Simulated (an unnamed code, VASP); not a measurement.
**MgSe in VASP and in the unnamed code**

The input INCAR:

```
ALGO     = Fast           # electronic algorithm
EDIFF    = 1E-6           # SCF threshold, eV
EDIFFG   = -0.01          # ionic threshold
ENCUT    = 600            # plane-wave cutoff, eV
GGA      = PE             # functional
IBRION   = 2              # ionic algorithm
ISIF     = 3              # what is computed and relaxed
ISMEAR   = 0              # smearing method
LASPH    = T              # aspherical terms in the spheres
LCHARG   = F              # write CHGCAR
LREAL    = F              # projectors in reciprocal space
LWAVE    = F              # write WAVECAR
NELM     = 80             # most SCF steps
NSW      = 100            # ionic steps
PREC     = Accurate       # precision mode
SIGMA    = 0.02           # smearing width, eV
```

File KPOINTS:

```
k-points
0
Gamma
  12 12 10
```

File POSCAR:

```
MgSe
1.0
    3.8086763150      0.0000000000      0.0000000000
   -1.9043381575      3.2984104436      0.0000000000
    0.0000000000      0.0000000000      3.4857335212
Mg Se
1 1
Direct
    0.3333333333      0.6666666667      0.5000000000
    0.0000000000      0.0000000000      0.0000000000
```

Input for the unnamed code:

```yaml
crystal:
  lattice:
    - [3.808676315, 0.0, 0.0]
    - [-1.9043381575, 3.2984104436, 0.0]
    - [0.0, 0.0, 3.4857335212]
  atoms:
    - { symbol: Mg, position: [0.3333333333, 0.6666666667, 0.5] }
    - { symbol: Se, position: [0.0, 0.0, 0.0] }
basis:
  ecutwfc: 420
kpoints:
  mp_grid: { grid: [12, 12, 10] }
hamiltonian:
  xc: pbe
scf:
  occupations: { method: gaussian, width: 0.02 }
output:
  forces: true
  stress: true
  eigenvalues: true
relax:
  adjacent_minimum: "off"
  f_tol: 0.01
  max_steps: 80
  cell: { stress_tol: 0.05 }
```

Alike in both runs: task relaxation of cell and atoms; functional PBE; k mesh 12 × 12 × 10; occupations gaussian, width 0.02 eV; no spin polarisation.

|  | VASP | unnamed code |
| --- | --- | --- |
| version | VASP 6.6.1 | unnamed code |
| potentials or method | VASP PAW PBE potentials, release 64 (Mg, Se) | scalar-relativistic, plane waves, PAW |
| plane-wave cutoff (eV) | 600 | 420 |
| valence electrons in the cell | 8 | 26 |

```tsv
	VASP	unnamed code	unnamed code less VASP
gap on the k mesh at the Fermi level, each at its own relaxed structure (eV)	0.44	0.46	+0.025
relaxed volume (Å³/atom)	21.82	21.86	+0.041
relaxed cell length with the largest relative difference (Å)	3.483	3.486	+0.0024
```

The two sets of potentials don't hold the same shells in valence.

A k mesh can miss the band edges.

Time and hardware:

- unnamed code: 31 s of wall time on 1 thread of an Arm Neoverse V1, started by `dft run input.yaml --threads 1 --pin off --max-ram 2048MiB --backend cpu --events-out ev --progress --plain --runs-dir out`.

Each time is that of a single run on a shared host, so it is rough. The unnamed code's time covers its whole relaxation, of 4 steps. The unnamed code was a development build. These times show the scale of the cost.
